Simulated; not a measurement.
What DFT gives for KGdS2

```
CELL_PARAMETERS angstrom
4.06295 0.00000 0.00000
-2.03147 3.51861 0.00000
-4.06295 2.34574 14.62832
ATOMIC_POSITIONS crystal
K 0.00000 0.00000 0.00000
K 0.00000 0.00000 0.50000
Gd 0.50000 0.50000 0.25000
Gd 0.50000 0.50000 0.75000
S 0.23463 0.76537 0.35195
S 0.23463 0.76537 0.85194
S 0.76537 0.23463 0.14805
S 0.76537 0.23463 0.64806
```

The numbers come from plane-wave PAW DFT: r2SCAN, collinear spin, 500 eV, 6×6×3 Γ-centred k points, fermi-dirac occupations (width 0.0609 eV). Nothing was relaxed.

Magnetic state (reached from a saved solution, and it need not be the lowest): Gd3 up, Gd4 down.

Problem. Is the cell too large or too small?

Solution. The pressure is 0.9 GPa (compression positive), so with the atoms held at these fractions the cell would first expand.

Problem. What is the band gap?

Solution. The gap is 2.52 eV, indirect or between spins (the least direct gap found is 3.11 eV). A semilocal functional usually gives too small a gap.

Problem. Describe some of the short contacts.

Solution. Gd–S at 2.78 Å: least valence density 0.30 e/Å³ and ELF 0.25 there. K–S at 3.19 Å: least valence density 0.09 e/Å³ and ELF 0.04 there, a closed-shell (ionic or weak) contact. Both are smooth PAW fields, read partly inside the augmentation spheres.

Problem. Which atom feels the largest force, and which way?

Solution. The largest is on S6 (and as large on other atoms): 0.10 eV/Å, components (0.00, 0.00, 0.10). It makes 122° with the line to a nearest neighbour, Gd4 at 2.78 Å.

Origin: a known structure type with other elements, at an estimated volume, so it need not be a known compound. Caveats: f shells without a U or exact exchange are poorly placed.

Run time: the run behind this (8 atoms in its input) needed 7.4 min of wall time on one thread (processor not recorded). The program was a development build.
